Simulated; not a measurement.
**AlInAs2: a single-point run**

Aim: a sound single-point run of AlInAs2. The structure is shown as the input types it. The cell is built on a prototype (ordering on zincblende) and needn't be the phase found in nature.

Program: an electronic-structure code. Level of theory: density functional or hybrid calculation with the settings of its input, plane waves (as first typed). These are calculated values, not measurements.

3 further runs of the same task are left out: 3 that didn't finish.

### Step 1. The system as given

It takes space group P-4m2 (No. 115, tetragonal). The conventional cell has a = 4.161 Å, b = 4.161 Å, c = 5.889 Å, α = 90.00°, β = 90.00°, γ = 90.00°. Al (site symmetry -4m2) is surrounded by 4 As at 2.48 Å. Around As (site symmetry 2mm) lie 2 Al at 2.48 Å and 2 In at 2.62 Å. Around In (site symmetry -4m2) lie 4 As at 2.62 Å.

Coordinates:

```xyz
4
Lattice="4.1608 0.0000 0.0000 0.0000 4.1608 0.0000 0.0000 0.0000 5.8893" Properties=species:S:1:pos:R:3 pbc="T T T"
Al    0.0000    0.0000    0.0000
As    0.0000    2.0804    1.3459
In    2.0804    2.0804    2.9447
As    2.0804    0.0000    4.5434
```

### Step 2. Input and run

Contents of input.yaml:

```yaml
crystal:
  lattice:
    - [4.1607941837, 0.0, 0.0]
    - [0.0, 4.1607941837, 0.0]
    - [0.0, 0.0, 5.8893366355]
  atoms:
    - { symbol: Al, position: [0.0, 0.0, 0.0] }
    - { symbol: As, position: [0.0, 0.5, 0.2285316919] }
    - { symbol: In, position: [0.5, 0.5, 0.5] }
    - { symbol: As, position: [0.5, 0.0, 0.7714683081] }
kpoints:
  mp_grid: { grid: [4, 4, 4] }
hamiltonian:
  xc: pbesol
scf:
  occupations: { method: methfessel_paxton, width: 1.5 }
  n_extra_bands: 5
output:
  forces: true
  stress: true
  eigenvalues: true
```

Launch:

```console
$ dft run input.yaml --threads 4 --pin off --max-ram 3686MiB --backend cpu --events-out ev --progress --plain --runs-dir out
```

What happens when this is run?

This run ends as converged. Convergence says nothing about whether the input makes sense.

Look at the input: scf.occupations.method is methfessel_paxton; scf.occupations.width is 1.5. A smearing this wide moves electrons out of filled levels into empty ones.

The test: delete scf.occupations.width (the default then holds) and set scf.occupations.method to fixed.

Time and hardware: of two timed runs behind this (inputs of 4 atoms), the shorter took 0.9 s of wall time and the longer 0.96 s, on 4 threads (processor not recorded). For example: PBEsol single point, 0.96 s. The program was a development build.
